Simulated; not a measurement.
Theory: DFT PBE, scalar-relativistic, plane waves, PAW. All cells share a 420 eV cutoff and Γ-centred k meshes spaced about 0.3 Å⁻¹ or finer (0.25 for metals, 2π included). No spin polarisation.

Structures of Ge5W2, relaxed with PBE:

A.

```cif
data_structure
_symmetry_space_group_name_H-M 'P-3m1'
_symmetry_Int_Tables_number 164
_cell_length_a 4.0130
_cell_length_b 4.0130
_cell_length_c 9.7433
_cell_angle_alpha 90.000
_cell_angle_beta 90.000
_cell_angle_gamma 120.000
_cell_volume 135.88
loop_
_atom_site_label
_atom_site_type_symbol
_atom_site_symmetry_multiplicity
_atom_site_Wyckoff_symbol
_atom_site_fract_x
_atom_site_fract_y
_atom_site_fract_z
_atom_site_occupancy
Ge1 Ge 1 b 0.00000 0.00000 0.50000 1
Ge2 Ge 2 d 0.33333 0.66667 0.64868 1
Ge3 Ge 2 d 0.33333 0.66667 0.20126 1
W1 W 2 d 0.33333 0.66667 0.93255 1
```

B.

```cif
data_structure
_symmetry_space_group_name_H-M 'I4/mmm'
_symmetry_Int_Tables_number 139
_cell_length_a 3.2988
_cell_length_b 3.2988
_cell_length_c 21.4696
_cell_angle_alpha 90.000
_cell_angle_beta 90.000
_cell_angle_gamma 90.000
_cell_volume 233.64
loop_
_atom_site_label
_atom_site_type_symbol
_atom_site_symmetry_multiplicity
_atom_site_Wyckoff_symbol
_atom_site_fract_x
_atom_site_fract_y
_atom_site_fract_z
_atom_site_occupancy
Ge1 Ge 4 e 0.00000 0.00000 0.28457 1
Ge2 Ge 2 a 0.00000 0.00000 0.00000 1
Ge3 Ge 4 e 0.00000 0.00000 0.41248 1
W1 W 4 e 0.50000 0.50000 0.34525 1
```

C.

```cif
data_structure
_symmetry_space_group_name_H-M 'I4/mmm'
_symmetry_Int_Tables_number 139
_cell_length_a 3.3209
_cell_length_b 3.3209
_cell_length_c 21.9584
_cell_angle_alpha 90.000
_cell_angle_beta 90.000
_cell_angle_gamma 90.000
_cell_volume 242.17
loop_
_atom_site_label
_atom_site_type_symbol
_atom_site_symmetry_multiplicity
_atom_site_Wyckoff_symbol
_atom_site_fract_x
_atom_site_fract_y
_atom_site_fract_z
_atom_site_occupancy
Ge1 Ge 4 e 0.00000 0.00000 0.15702 1
Ge2 Ge 2 a 0.00000 0.00000 0.00000 1
Ge3 Ge 4 e 0.50000 0.50000 0.08178 1
W1 W 4 e 0.50000 0.50000 0.21244 1
```

With PBE the energies per atom relative to A are: B −84 meV, C −75 meV.

Task: What do the differences become with r2SCAN (500 eV) at these PBE geometries?

Result: Two of them come within 10 meV/atom on cells that aren't relaxed at this level, so their order isn't resolved.

```
cell   group  coarse PBE screen (meV/atom, to 10)  PBE, fine mesh (meV/atom)  r2SCAN at the PBE cell (meV/atom)  r2SCAN pressure (GPa)  gap PBE (eV)  gap r2SCAN (eV)
   A   P-3m1                                    0                          0                                  0                   -3.1          0.00             0.00
   B  I4/mmm                                 -100                        -84                                -29                   -3.7          0.00             0.00
   C  I4/mmm                                  -90                        -75                                  5                   -3.2          0.00             0.00
```

Energies count from A, gaps are read on the mesh, and pressure is positive in compression.

Even the lowest cell shown lies +0.27 eV/atom against the elements' standard structures at this level. The k mesh leaves some 4 meV/atom of noise in the energy of each metallic cell. Spin–orbit coupling, which can matter for W, is left out. With atoms moved at random, A came back. B and C had no clear such test and can be saddle points.

Wall-clock times with 7 atoms in the input, where recorded: r2SCAN single point (3 runs), 77 s to 3.6 min each; PBE cell relaxation (3 runs), 4.2 to 8.4 min each. They ran on one thread of Arm Neoverse V2. Launch command: `dft run input.yaml --threads 1 --pin off --max-ram 2560MiB --backend cpu --events-out ev --progress --plain --runs-dir out`. The times give a sense of scale, and aren't a controlled comparison. The hosts were shared with other jobs. The program was a development build.
